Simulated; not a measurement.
# A series in volume scale on CuO

Periodic Kohn-Sham DFT of a crystal at fixed atoms, scaled to volume_scale times the given cell; pressure positive in compression, energy less spherical unpolarised free atoms, largest_vzz the field gradient of largest size among the nuclei. The results are calculated, by an electronic-structure code.

The cell before it is scaled or strained (space group F-43m, No. 216):
```
CELL_PARAMETERS angstrom
0.00000 2.26180 2.26180
2.26180 0.00000 2.26180
2.26180 2.26180 0.00000
ATOMIC_POSITIONS crystal
Cu 0.00000 0.00000 0.00000
O 0.25000 0.25000 0.25000
```

Settings of every row: method all-electron LAPW; functional PBE; relativity scalar; k mesh 16x16x16; filling fermi-dirac; smearing width 0.05 eV; basis error target 1 meV/atom; nucleus gaussian.

Atom start moment: 0 on all atoms.

Limits: the cell comes from a prototype or a list of computed structures and needn't be the stable phase.

| row | volume scale | V (Å³/atom) | pressure (GPa) | energy less free atoms (eV/atom) |
| --- | --- | --- | --- | --- |
| 1 | 0.9405 | 10.882 | 9.767 | -4.7831 |
| 2 | 0.97 | 11.224 | 4.537 | -4.7982 |
| 3 | 1 | 11.571 | 0.046 | -4.803 |
| 4 | 1.03 | 11.918 | ? | ? |
| 5 | 1.06 | 12.265 | -6.94 | -4.7872 |

Question: what pressure and energy less free atoms should row 4 give?

Worked fit of pressure. Take u = (V_r/V)^(2/3) − 1 with V_r = 11.398 Å³ an atom, which is twice the finite (Eulerian) strain; such expansions in the strain, on which the Birch-Murnaghan equation of state is built, carry the rest volume and the bulk modulus. The shown rows have u = 0.03137, 0.01031, -0.00999, -0.0477. Least squares give pressure = 2.1916 + 221.579 × u + 632.3 × u² GPa; a straight line predicts inner rows, each left out in turn, worse (root mean square 0.62 against 0.013 GPa). The rows lie off it by 0.002, -0.006, 0.005, -0.001 (root mean square 0.0041 GPa). The pressure vanishes at u = -0.0102, or V = 11.57 Å³ an atom, and there the bulk modulus at fixed shape and fractions is B = −V dP/dV = (2/3)(1 + u) dP/du = 138 GPa. The withheld row has u = -0.0293, so the fit gives 2.1916 + 221.579 × (-0.0293) + 632.3 × (-0.0293)² = -3.758 GPa.

The calculation gave -3.744 GPa. The fit lies 0.014 GPa (0.084 % of the column's range) below it; its largest miss of a shown row is 0.006 GPa.

Worked fit of energy less free atoms. Take u = (V_r/V)^(2/3) − 1 with V_r = 11.398 Å³ an atom, which is twice the finite (Eulerian) strain; such expansions in the strain, on which the Birch-Murnaghan equation of state is built, carry the rest volume and the bulk modulus. The shown rows have u = 0.03137, 0.01031, -0.00999, -0.0477. Least squares give energy less free atoms = −4.80181 + 0.2378 × u + 11.409 × u² eV/atom; a straight line predicts inner rows, each left out in turn, worse (root mean square 0.011 against 0.00012 eV/atom). The rows lie off it by 0.0000, -0.0001, 0.0000, 0.0000. Its lowest point lies at u = -0.0104, or V = 11.58 Å³ an atom, and the curvature there gives the bulk modulus at fixed shape and fractions, B = (4/9)(1 + u)² E″(u)/V = 137 GPa. The withheld row has u = -0.0293, so the fit gives −4.80181 + 0.2378 × (-0.0293) + 11.409 × (-0.0293)² = -4.7990 eV/atom.

The calculation gave -4.7989 eV/atom. The fit lies 0.0001 eV/atom (0.5 % of the column's range) below it, one unit of the last digit.

Cost: 5 timed runs behind this (inputs of 2 atoms) took 40 to 57 s of wall time each (median 42 s), on one thread of AMD EPYC 7R43 (Zen 3). Launch command: `dft run input.yaml --threads 1 --pin off --max-ram 2048MiB --backend cpu --events-out ev --progress --plain --runs-dir out`. The hosts were shared, so the times are rough. The program was a development build.
